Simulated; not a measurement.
## Equation of state of germanium, bcc

All numbers below come from an electronic-structure code, DFT, RPBE, plane waves (420 eV) with PAW, scalar-relativistic. (PAW data from PBE, frozen cores regenerated.)

The cell is scaled uniformly from the relaxed one, with fractional coordinates and shape fixed. Energies are extrapolated to zero smearing, pressures are those at the given smearing. Magnetic state: spin not included.

```json
{"V (Å³/atom)": "17.455", "E − E₀ (meV/atom)": "55.3", "P (GPa)": "9.31"}
{"V (Å³/atom)": "18.248", "E − E₀ (meV/atom)": "20.6", "P (GPa)": "5.26"}
{"V (Å³/atom)": "19.042", "E − E₀ (meV/atom)": "3.7", "P (GPa)": "2.09"}
{"V (Å³/atom)": "19.835", "E − E₀ (meV/atom)": "0.4", "P (GPa)": "-0.41"}
{"V (Å³/atom)": "20.628", "E − E₀ (meV/atom)": "8.0", "P (GPa)": "-2.41"}
{"V (Å³/atom)": "21.422", "E − E₀ (meV/atom)": "24.3", "P (GPa)": "-4.03"}
{"V (Å³/atom)": "22.215", "E − E₀ (meV/atom)": "47.7", "P (GPa)": "-5.33"}
```

(1) Fit a third-order Birch-Murnaghan equation.

Answers

(1) V₀ = 19.65 Å³/atom, B₀ = 58 GPa, B₀′ = 4.7.

Timing: 7 timed runs behind this (RPBE equation of state) took 0.64 to 1.1 s of wall time each (median 0.75 s), on 2 threads of Arm Neoverse V2. The hosts were shared, and the program was a development build.
